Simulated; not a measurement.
The calculation used an electronic-structure code, DFT PBE, scalar-relativistic, plane waves, PAW. All cells share a 420 eV cutoff and Γ-centred k meshes spaced about 0.3 Å⁻¹ or finer (0.25 for metals, 2π included). No spin polarisation.

Relaxed structures of BeZn3Se4, with energies over the first row. Coordination counts Se atoms around Be and Zn (those within 1.25 times the shortest such distance or 1.15 times the sum of covalent radii).

```csv
#,form,sites,V (Å³/atom),coordination,ΔE (meV/atom)
1,I-42m,"Be 2a; Zn 4d, 2b; Se 8i",21.8,"Be 4, Zn 4",0
2,Pmn2_1,"Be 2a; Zn 2a, 4b; Se 2a, 4b, 2a",21.8,"Be 4, Zn 4",2
3,P-43m,Be 1a; Zn 3c; Se 4e,21.9,"Be 4, Zn 4",7
4,P-43m,Be 1a; Zn 3d; Se 4e,24.8,"Be 4, Zn 4",108
```

A further structure, relaxed alike:

```cif
data_structure
_symmetry_space_group_name_H-M 'P-4m2'
_symmetry_Int_Tables_number 115
_cell_length_a 3.9406
_cell_length_b 3.9406
_cell_length_c 11.2854
_cell_angle_alpha 90.000
_cell_angle_beta 90.000
_cell_angle_gamma 90.000
_cell_volume 175.24
loop_
_atom_site_label
_atom_site_type_symbol
_atom_site_symmetry_multiplicity
_atom_site_Wyckoff_symbol
_atom_site_fract_x
_atom_site_fract_y
_atom_site_fract_z
_atom_site_occupancy
Be1 Be 1 a 0.00000 0.00000 0.00000 1
Zn1 Zn 2 f 0.50000 0.50000 0.76192 1
Zn2 Zn 1 d 0.00000 0.00000 0.50000 1
Se1 Se 2 g 0.50000 0.00000 0.89395 1
Se2 Se 2 g 0.50000 0.00000 0.36901 1
```

**Question.** Where does it fall in the ranking, and at what energy?

**Answer.** It falls between rows 3 and 4, 13 meV/atom above row 1, with space group P-4m2 (No. 115) and 21.9 Å³/atom. Counting Se atoms around Be and Zn, this cell and row 1 both have Be 4, Zn 4. Be is surrounded by 4 Se at 2.31 Å; Zn on a site of symmetry 2mm has 4 Se at 2.46–2.47 Å; Zn on a site of symmetry -4m2 has 4 Se at 2.46 Å; around Se on its first site lie 2 Be at 2.31 Å and 2 Zn at 2.47 Å; 1 more site not described.

With atoms moved at random, row 1, row 2 and row 3 came back. Row 4 and the further cell had no clear such test and can be saddle points.

Time and hardware: 5 of the runs behind this (PBE cell relaxation; inputs of 8 to 16 atoms) needed 66 s to 10 min of wall time each (median 3.9 min), on one thread of Intel Xeon at 2.7 GHz. Launch command: `dft run input.yaml --threads 1 --pin off --max-ram 2560MiB --backend cpu --events-out ev --progress --plain --runs-dir out`. The hosts were shared, so the times are rough. The program was a development build.
